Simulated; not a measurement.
Method: DFT PBE, scalar-relativistic, plane waves, PAW. All cells share a 420 eV cutoff and Γ-centred k meshes spaced at most about 0.3 Å⁻¹ (about 0.25 or finer for metals, 2π included). No spin polarisation.

Each guess is relaxed in cell and atoms at zero pressure, on a coarse mesh first where it starts far from rest and then on a converged one. The steps can't lower the symmetry of the start, but it can rise. Energies are static (0 K, no zero-point motion).

Two unrelaxed guesses for Zn3SnN2:

A.

```cif
data_structure
_symmetry_space_group_name_H-M 'R-3m:H'
_symmetry_Int_Tables_number 166
_cell_length_a 5.2064
_cell_length_b 5.2064
_cell_length_c 12.9484
_cell_angle_alpha 90.000
_cell_angle_beta 90.000
_cell_angle_gamma 120.000
_cell_volume 303.96
loop_
_atom_site_label
_atom_site_type_symbol
_atom_site_symmetry_multiplicity
_atom_site_Wyckoff_symbol
_atom_site_fract_x
_atom_site_fract_y
_atom_site_fract_z
_atom_site_occupancy
Zn1 Zn 9 e 0.00000 0.50000 0.00000 1
Sn1 Sn 3 b 0.66667 0.33333 0.83333 1
N1 N 6 c 0.00000 0.00000 0.87742 1
```

B.

```cif
data_structure
_symmetry_space_group_name_H-M 'Immm'
_symmetry_Int_Tables_number 71
_cell_length_a 5.2153
_cell_length_b 5.4231
_cell_length_c 6.8268
_cell_angle_alpha 90.000
_cell_angle_beta 90.000
_cell_angle_gamma 90.000
_cell_volume 193.08
loop_
_atom_site_label
_atom_site_type_symbol
_atom_site_symmetry_multiplicity
_atom_site_Wyckoff_symbol
_atom_site_fract_x
_atom_site_fract_y
_atom_site_fract_z
_atom_site_occupancy
Zn1 Zn 2 c 0.00000 0.00000 0.50000 1
Zn2 Zn 4 i 0.00000 0.00000 0.23011 1
Sn1 Sn 2 d 0.00000 0.50000 0.00000 1
N1 N 2 b 0.50000 0.00000 0.00000 1
N2 N 2 a 0.00000 0.00000 0.00000 1
```

Problem. Which guess leads to the lower structure, and by how much?

Solution. A ends lower, by 0.74 eV/atom. A: R-3m at 16.9 Å³/atom → R-3m at 29.1 Å³/atom; B: Immm at 16.1 Å³/atom → Immm at 16.8 Å³/atom. Counting N atoms around Sn and Zn (those within 1.25 times the shortest such distance or 1.15 times the sum of covalent radii; a plus sign parts nearer from farther groups; the shortest distance is added where it is long for a bond; a slash parts the counts of unlike sites), the end of A has Zn 2+4 from 3.6 Å, Sn 14+2 from 4.5 Å and the end of B has Zn 1/2 from 2.3 Å, Sn 2. The end of A holds N–N pairs as short as in free N₂ molecules (shortest 1.11 Å); in the end of B the shortest N–N distance is 2.55 Å. End of A. Conventional cell: a = 7.753 Å, c = 10.079 Å. Around Zn lie 2 Sn at 2.80 Å; around Sn lie 6 Zn at 2.80 Å; N has 1 N at 1.11 Å. End of B. Conventional cell: a = 4.595 Å, b = 5.107 Å, c = 8.616 Å. Zn on a site of symmetry mmm has 2 N at 2.30 Å, 2 Zn at 2.37 Å and 2 Sn at 2.55 Å; around Sn lie 2 N at 2.30 Å and 2 Zn at 2.55 Å; N on its first site has 2 Zn at 2.30 Å and 2 N at 2.55 Å; 2 more sites not described.

Ends held by symmetry can be saddle points. Even the lowest of the cells shown lies +0.42 eV/atom against the elements. Some structure types and database cells were kept out of the candidates from the start, so a known form may be missing.
